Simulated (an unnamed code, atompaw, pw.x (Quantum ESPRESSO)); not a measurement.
# What a changed setting does to a pw.x run (sc H)

Potential: PAW, atompaw 4.2.0.5, PBEsol; core none, reference 1s1; waves: 1s (bound): rc 1.48 bohr; 1s channel at 0.5 Ry: rc 1.48 bohr; 2p channel at 0.3 Ry: rc 1.48 bohr; local part: troulliermartins scheme with l = 2 at 0 Ry, radius 1.36 bohr; core correction: none; augmentation: sinc compensation charge, radius 1.30 bohr; PAW radius 1.48 bohr; waves and projectors: custom polynom2 7 10 vanderbiltortho.

The reference run (k-mesh 18³, cutoffs 40/400 Ry, Fermi–Dirac 0.01 Ry, mixing_beta 0.4, conv_thr 1e-9, no spin) gives 2.22 GPa at 2.993 Å³/atom, where all-electron LAPW gives 1.30 GPa. This run, with its own iteration cap, changes occupations to fixed, a wrong or extreme entry chosen on purpose.

```
&control
  calculation='scf', prefix='x', pseudo_dir='./', outdir='./tmp', tstress=.true., disk_io='none'
/
&system
  ibrav=0, nat=1, ntyp=1, ecutwfc=40, ecutrho=400, nbnd=7,
  occupations='fixed'
/
&electrons
  conv_thr=1e-09, mixing_beta=0.4, electron_maxstep=70
/
ATOMIC_SPECIES
H 1.0 H.UPF
CELL_PARAMETERS angstrom
  1.44112695 0.00000000 0.00000000
  0.00000000 1.44112695 0.00000000
  0.00000000 0.00000000 1.44112695
ATOMIC_POSITIONS crystal
H 0.0000 0.0000 0.0000
K_POINTS automatic
18 18 18 0 0 0
```

```bash
pw.x < H.scf.in > H.scf.out
```

Task: How does the run end?

Result: It stops with "electrons: charge is wrong: smearing is needed".

```
Message from routine setup:
     the system is metallic, specify occupations
     Message from routine setup:
     using ibrav=0 with symmetry is DISCOURAGED, use correct ibrav instead
     lattice parameter (alat)  =       2.7233  a.u.
     unit-cell volume          =      20.1978 (a.u.)^3
     number of electrons       =         1.00
     number of Kohn-Sham states=            7
     kinetic-energy cutoff     =      40.0000  Ry
     charge density cutoff     =     400.0000  Ry
     scf convergence threshold =      1.0E-09
     Exchange-correlation= SLA PW PSX PSC
     number of k points=   220
     iteration #  1     ecut=    40.00 Ry     beta= 0.40
     Error in routine electrons (1):
     charge is wrong: smearing is needed
```

The run took about 1.1 s on one core of a shared server CPU.

The version of Quantum ESPRESSO was 7.5.
